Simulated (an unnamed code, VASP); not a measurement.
**MgSe: VASP beside the unnamed code**

File INCAR:

```
SYSTEM = MgSe
PREC = Accurate ; ENCUT = 520
EDIFF = 1E-6 ; ISMEAR = 0
SIGMA = 0.01 ; LREAL = .False.
LASPH = .True. ; NELM = 60
ALGO = Normal ; ISIF = 2
LWAVE = .False. ; LCHARG = .True.
GGA = PE ; LELF = .True.
LVHAR = .True. ; NBANDS = 11
```

Contents of KPOINTS:

```
regular mesh
0
Gamma
  6 6 6
  0 0 0
```

POSCAR

```
MgSe
1.0
    0.0000000000      2.9735414855      2.9735414855
    2.9735414855      0.0000000000      2.9735414855
    2.9735414855      2.9735414855      0.0000000000
Mg Se
1 1
Direct
    0.0000000000      0.0000000000      0.0000000000
    0.2500000000      0.2500000000      0.2500000000
```

Input for the unnamed code:

```yaml
crystal:
  lattice:
    - [0.0, 2.9735414855, 2.9735414855]
    - [2.9735414855, 0.0, 2.9735414855]
    - [2.9735414855, 2.9735414855, 0.0]
  atoms:
    - { symbol: Mg, position: [0.0, 0.0, 0.0] }
    - { symbol: Se, position: [0.25, 0.25, 0.25] }
kpoints:
  mp_grid: { grid: [6, 6, 6] }
hamiltonian:
  xc: pbe
scf:
  occupations: { method: fixed }
  n_extra_bands: 4
output:
  forces: true
  stress: true
  eigenvalues: true
```

The cell was built by a generator and needn't be a form met in nature.

Alike in both runs: task single point; functional PBE; k mesh 6 × 6 × 6; no spin polarisation.

|  | VASP | unnamed code |
| --- | --- | --- |
| version | VASP 6.6.1 | unnamed code |
| potentials or method | VASP PAW PBE potentials, release 64 (Mg, Se) | plane waves, PAW |
| plane-wave cutoff (eV) | 520 | 420 |
| occupations | gaussian, width 0.01 eV | fixed |
| valence electrons in the cell | 8 | 26 |

|  | VASP | unnamed code | unnamed code less VASP |
| --- | --- | --- | --- |
| gap on the k mesh at the Fermi level (eV) | 2.64 | 2.65 | +0.007 |
| pressure (GPa) | 1.1 | 1.1 | +0.05 |

The two sets of potentials don't hold the same shells in valence.

Expect the measured gap to be larger: semilocal functionals such as PBE lack the derivative discontinuity.

Run times:

- unnamed code: 0.47 s of wall time on 4 threads of an Arm Neoverse V2, started by `dft run input.yaml --threads 4 --pin off --max-ram 3686MiB --backend cpu --events-out ev --progress --plain --runs-dir out`.

Each time is that of a single run on a host shared with other jobs, which can slow it. A time includes anything else that the run computed. The unnamed code was a development build.
